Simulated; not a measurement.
The calculation used DFT PBE, scalar-relativistic, plane waves, PAW. Settings: cutoff 420 eV, Γ-centred meshes spaced at most about 0.3 Å⁻¹, and about 0.25 Å⁻¹ or finer for metals (2π included), Gaussian smearing. No spin polarisation.

These are static total energies at zero pressure.

Two relaxed structures of ZrTi₃C₄:

1.

```
Zr Ti C
1.0
     3.14948    0.00000    0.00000
     0.00000    3.14948    0.00000
     0.00000    0.00000    8.85671
Zr Ti C
1 3 4
Direct
  0.00000 0.00000 0.50000
  0.00000 0.00000 0.00000
  0.50000 0.50000 0.24071
  0.50000 0.50000 0.75929
  0.00000 0.00000 0.23979
  0.50000 0.50000 0.50000
  0.00000 0.00000 0.76021
  0.50000 0.50000 0.00000
```

2.

```
Zr Ti C
1.0
     3.13791    0.00000    0.00000
     0.00000    4.44705    0.00000
     0.00000    0.00000    6.27474
Zr Ti C
1 3 4
Direct
  0.50000 0.50000 0.50000
  0.00000 0.00000 0.24413
  0.00000 0.00000 0.75587
  0.50000 0.50000 0.00000
  0.00000 0.50000 0.76284
  0.50000 0.00000 0.00000
  0.00000 0.50000 0.23716
  0.50000 0.00000 0.50000
```

Question: Which placement of the atoms is lower in energy, and by how much?

Answer: They are level within the accuracy (6 meV/atom apart, with cell 2 the lower in these runs). The two share one framework of sites and differ in which element sits where. Cell 1 has Zr and Ti ordered on rock salt sites, space group P4/mmm (No. 123), 11.0 Å³/atom and no gap on its mesh; cell 2 has Zr and Ti ordered on rock salt sites, space group Pmmm (No. 47), 10.9 Å³/atom and no gap. Counting C atoms around Ti and Zr (those within 1.25 times the shortest such distance or 1.15 times the sum of covalent radii, 1.27 where that leaves under three), cell 1 and cell 2 both have Zr 6, Ti 6. In cell 1, Zr has 6 C at 2.23–2.30 Å, 4 Zr at 3.15 Å and 8 Ti at 3.20 Å; Ti on a site of symmetry 4/mmm has 6 C at 2.12–2.23 Å; C on a site of symmetry 4mm has 5 Ti at 2.12–2.23 Å and 1 Zr at 2.30 Å; 3 more sites not described. In cell 2, Zr is surrounded by 6 C at 2.22–2.28 Å, 10 Ti at 3.14–3.16 Å and 2 Zr at 3.14 Å; Ti on a site of symmetry mm2 is surrounded by 6 C at 2.19–2.24 Å, 8 Ti at 3.06–3.21 Å and 4 Zr at 3.16 Å; C on a site of symmetry mm2 has 4 Ti at 2.16–2.22 Å and 2 Zr at 2.28 Å; 3 more sites not described. Both come from invented guesses. The lowest form computed isn't among them: it has Zr and Ti ordered on rock salt sites, space group Cmmm (No. 65), 10.9 Å³/atom and lies 5 meV/atom below the best shown. Checks on cell 1: no imaginary mode on a 2×2×1 q mesh.

For metals, differences of a few meV/atom aren't resolved. Cells relaxed within their symmetry can be saddle points.
